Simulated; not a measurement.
The calculation used DFT PBE, scalar-relativistic, plane waves, PAW. All cells share a 420 eV cutoff and Γ-centred k meshes spaced at most about 0.3 Å⁻¹ (about 0.25 or finer for metals, 2π included). No spin polarisation.

Each guess is relaxed in cell and atoms at zero pressure, on a coarse mesh first where it starts far from rest and then on a converged one. The steps can't lower the symmetry of the start, but it can rise. Energies are static (0 K, no zero-point motion).

Two unrelaxed guesses for RbTe2P3:

A.

```
CELL_PARAMETERS angstrom
3.18962 1.84153 5.06709
-3.18962 1.84153 5.06709
0.00000 -3.68305 5.06709
ATOMIC_POSITIONS crystal
Rb 0.00000 0.00000 0.00000
Te 0.62652 0.62652 0.62652
Te 0.37348 0.37348 0.37348
P 0.00000 0.50000 0.00000
P 0.50000 0.00000 0.00000
P 0.00000 0.00000 0.50000
```

B.

```
CELL_PARAMETERS angstrom
5.04163 0.00000 0.00000
-2.52081 4.36618 0.00000
0.00000 0.00000 7.96419
ATOMIC_POSITIONS crystal
Rb 0.00000 0.00000 0.45456
Te 0.33333 0.66667 0.27703
Te 0.33333 0.66667 0.73716
P 0.66667 0.33333 0.51646
P 0.66667 0.33333 0.94772
P 0.00000 0.00000 0.06707
```

Question: Which guess leads to the lower structure, and by how much?

Answer: B ends lower, by 270 meV/atom. A: R-3m at 29.8 Å³/atom → R-3m at 31.0 Å³/atom; B: P3m1 at 29.2 Å³/atom → P3m1 at 30.2 Å³/atom. The shortest distance is 2.43 Å (P–P) in the end of A and 2.16 Å (P–P) in the end of B. The end of A holds P–P nets (shortest 2.43 Å); the end of B holds P–P pairs (shortest 2.16 Å). End of A. Conventional cell: a = 4.869 Å, c = 27.196 Å. Around Rb lie 6 Te at 3.77 Å; around Te lie 6 P at 3.17 Å and 3 Rb at 3.77 Å; P is surrounded by 4 P at 2.43 Å and 4 Te at 3.17 Å. End of B. Conventional cell: a = 4.453 Å, c = 10.542 Å. Rb is surrounded by 3 Te at 3.61 Å, 3 Te at 3.89 Å, 1 P at 3.99 Å, 3 P at 4.42 Å and 6 Rb at 4.45 Å; around Te on its first site lie 3 P at 2.95 Å, 3 P at 3.42 Å and 3 Rb at 3.61 Å; around P on its first site lie 1 P at 2.16 Å, 3 Te at 2.66 Å, 3 P at 3.92 Å and 3 Rb at 4.42 Å; 3 more sites not described.

Ends held by symmetry can be saddle points. Even the lowest of the cells shown lies +0.10 eV/atom against the elements. Spin–orbit coupling, which can matter for Te, is left out. Some candidate types were left out of the draw beforehand, so a known form may be missing.
